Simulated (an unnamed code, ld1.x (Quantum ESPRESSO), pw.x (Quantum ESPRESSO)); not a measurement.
## Equation-of-state test of one TM potential (Zn)

Zn (Z = 30), norm-conserving Troullier–Martins (Kleinman–Bylander form), made with ld1.x (Quantum ESPRESSO) 7.5 (PBE, scalar-relativistic). Core [Ar] 3d10, reference 4s2 4p0. Waves: 4s (bound): rc 1.90 bohr; 4p (bound, empty): rc 3.40 bohr; 4d channel at -0.1 Ry: rc 3.55 bohr. Local part: all-electron potential smoothed inside 3.05 bohr (lloc = -1). Core correction: a·sin(br)/r model core inside 1.95 bohr.

Atomic tests: cutoffs needed: 12 Ry and 30 Ry (the cutoffs (Ry, on a coarse ladder) from which the occupation-weighted sum of valence levels, in a spherical-Bessel basis at the reference potential, stays within 10 and 1 mRy of its value at 400 Ry); ghost test: no extra level below or beside the all-electron valence levels (s, p, d, f tested) (spherical-Bessel basis up to 400 Ry, 20 bohr box); largest excitation error: -218 meV (all-electron minus pseudo) for 4s0 4p1, out of 5 test configurations.

Crystal test: bcc Zn in pw.x 7.5, no spin, 15³ k-points, Fermi–Dirac smearing 0.01 Ry, cutoffs 50/200 Ry. The lattice is a test structure that the element need not adopt, and mesh and smearing are coarse.

pw.x input:

```
&control
  calculation='scf', prefix='x', pseudo_dir='./', outdir='./tmp', tstress=.true., disk_io='none'
/
&system
  ibrav=0, nat=1, ntyp=1, ecutwfc=50, ecutrho=200, nbnd=8,
  occupations='smearing', smearing='fd', degauss=0.01
/
&electrons
  conv_thr=1e-09, mixing_beta=0.4, electron_maxstep=70
/
ATOMIC_SPECIES
Zn 1.0 Zn.UPF
CELL_PARAMETERS angstrom
  -1.56148254 1.56148254 1.56148254
  1.56148254 -1.56148254 1.56148254
  1.56148254 1.56148254 -1.56148254
ATOMIC_POSITIONS crystal
Zn 0.0000 0.0000 0.0000
K_POINTS automatic
15 15 15 0 0 0
```

```bash
pw.x < Zn.scf.in > Zn.scf.out
```

**Question.** How does the run end?

**Answer.** It converges; the pressure is 0.94 GPa against 0.67 GPa from all-electron LAPW. The largest radius (3.55 bohr) exceeds half the bond length (2.56 bohr), so the spheres overlap, which is one possible source of error among others. This is a poor potential for the solid. The log shows:

```
     using ibrav=0 with symmetry is DISCOURAGED, use correct ibrav instead
     lattice parameter (alat)  =       5.1109  a.u.
     unit-cell volume          =     102.7704 (a.u.)^3
     number of electrons       =         2.00
     number of Kohn-Sham states=            8
     kinetic-energy cutoff     =      50.0000  Ry
     charge density cutoff     =     200.0000  Ry
     scf convergence threshold =      1.0E-09
     Exchange-correlation= PBE
     number of k points=   120  Fermi-Dirac smearing, width (Ry)=  0.0100
     iteration #  1     ecut=    50.00 Ry     beta= 0.40
     total energy              =      -3.59610413 Ry
     estimated scf accuracy    <       0.00266737 Ry
     iteration #  2     ecut=    50.00 Ry     beta= 0.40
     total energy              =      -3.59589833 Ry
     estimated scf accuracy    <       0.00093291 Ry
     iteration #  3     ecut=    50.00 Ry     beta= 0.40
     total energy              =      -3.59590778 Ry
     estimated scf accuracy    <       0.00000007 Ry
     iteration #  4     ecut=    50.00 Ry     beta= 0.40
     total energy              =      -3.59590841 Ry
     estimated scf accuracy    <       0.00000002 Ry
     iteration #  5     ecut=    50.00 Ry     beta= 0.40
     total energy              =      -3.59590841 Ry
     estimated scf accuracy    <          1.8E-09 Ry
     iteration #  6     ecut=    50.00 Ry     beta= 0.40
     the Fermi energy is     4.9225 ev
!    total energy              =      -3.59590841 Ry
     estimated scf accuracy    <          5.3E-11 Ry
     smearing contrib. (-TS)   =      -0.00135114 Ry
     The total energy is F=E-TS. E is the sum of the following terms:
     one-electron contribution =       1.60448827 Ry
     hartree contribution      =       0.00261307 Ry
     xc contribution           =      -2.73502915 Ry
     ewald contribution        =      -2.46662946 Ry
     convergence has been achieved in   6 iterations
          total   stress  (Ry/bohr**3)                   (kbar)     P=        9.45
     Message from routine punch:
     Nothing written, as per user request (disk_io='none')
```

Cost: one of the runs behind this needed 1.1 s (wall time) on one thread (processor not recorded).
